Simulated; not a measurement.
The calculation used an electronic-structure code, DFT PBE, scalar-relativistic, plane waves, PAW. All cells share a 420 eV cutoff and Γ-centred k meshes spaced at most about 0.3 Å⁻¹ (about 0.25 or finer for metals, 2π included). No spin polarisation.

All energies are static (0 K, no zero-point motion).

Question: Order these relaxed structures of Sc4BSb3 by energy, lowest first, with the energy over the lowest of them.
1.

```
CELL_PARAMETERS angstrom
3.82678 0.00000 0.00000
-1.91339 3.31409 0.00000
0.00000 0.00000 28.85721
ATOMIC_POSITIONS crystal
Sc 0.00000 0.00000 0.19815
Sc 0.33333 0.66667 0.06519
Sc 0.00000 0.00000 0.80185
Sc 0.66667 0.33333 0.93481
Sc 0.00000 0.00000 0.30185
Sc 0.33333 0.66667 0.43481
Sc 0.00000 0.00000 0.69815
Sc 0.66667 0.33333 0.56519
B 0.66667 0.33333 0.75000
B 0.33333 0.66667 0.25000
Sb 0.66667 0.33333 0.13001
Sb 0.33333 0.66667 0.86999
Sb 0.00000 0.00000 0.00000
Sb 0.66667 0.33333 0.36999
Sb 0.33333 0.66667 0.63001
Sb 0.00000 0.00000 0.50000
```

2.

```
CELL_PARAMETERS angstrom
3.71105 0.00000 0.00000
0.00000 4.05664 0.00000
0.00000 0.00000 12.10489
ATOMIC_POSITIONS crystal
Sc 0.00000 0.00000 0.29428
Sc 0.00000 0.50000 0.90089
Sc 0.50000 0.50000 0.13382
Sc 0.50000 0.00000 0.57471
B 0.00000 0.00000 0.09633
Sb 0.00000 0.50000 0.66125
Sb 0.50000 0.50000 0.38228
Sb 0.50000 0.00000 0.95644
```

Answer: 2 (0 meV/atom), 1 (41 meV/atom). Forms: cell 2 Pmm2; cell 1 P6_3/mmc. Both come from invented guesses.

Spin–orbit coupling, which can matter for Sb, is left out. Cells relaxed within their symmetry can be saddle points. Some candidate types were left out of the draw beforehand, so a known form may be missing.
